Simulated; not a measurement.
Theory: DFT PBE, scalar-relativistic, plane waves, PAW. Settings: cutoff 420 eV, Γ-centred meshes spaced at most about 0.3 Å⁻¹, and about 0.25 Å⁻¹ or finer for metals (2π included), Gaussian smearing. No spin polarisation.

These are static total energies at zero pressure.

Question: Which of these relaxed structures of Si5C is the lowest in energy?
1.

Space group P2_1 (No. 4). a = 5.370 Å, b = 4.878 Å, c = 6.961 Å, α = 90.00°, β = 90.09°, γ = 90.00°
```csv
atom,site,symmetry,x,y,z
Si,2a,1,0.9978,0.7617,0.5319
Si,2a,1,0.8695,0.3896,0.1500
Si,2a,1,0.9926,0.8815,0.1795
Si,2a,1,0.5728,0.7020,0.6594
Si,2a,1,0.5354,0.8258,0.1282
C,2a,1,0.4843,0.9393,0.8673
```

2.

Space group Pmmm (No. 47). a = 3.360 Å, b = 3.499 Å, c = 7.369 Å, α = 90.00°, β = 90.00°, γ = 90.00°
```tsv
atom	site	symmetry	x	y	z
Si	2t	mm2	0.5000	0.5000	0.3375
Si	2q	mm2	0.0000	0.0000	0.2519
Si	1f	mmm	0.5000	0.5000	0.0000
C	1a	mmm	0.0000	0.0000	0.0000
```

Answer: 1. The other, cell 2, lies 138 meV/atom higher. Counting Si atoms around C (those within 1.25 times the shortest such distance or 1.15 times the sum of covalent radii): cell 1 has C 4; cell 2 has C 2. Cell 1 and cell 2 both hold Si–Si bonds in all directions. Origin: cell 1, invented, then shaken at random and relaxed again; cell 2, invented. Even the lowest of the cells shown lies +0.41 eV/atom against the elements.

Cells relaxed within their symmetry can be saddle points. Some types were kept out of the candidates beforehand, so the set may lack a known form.
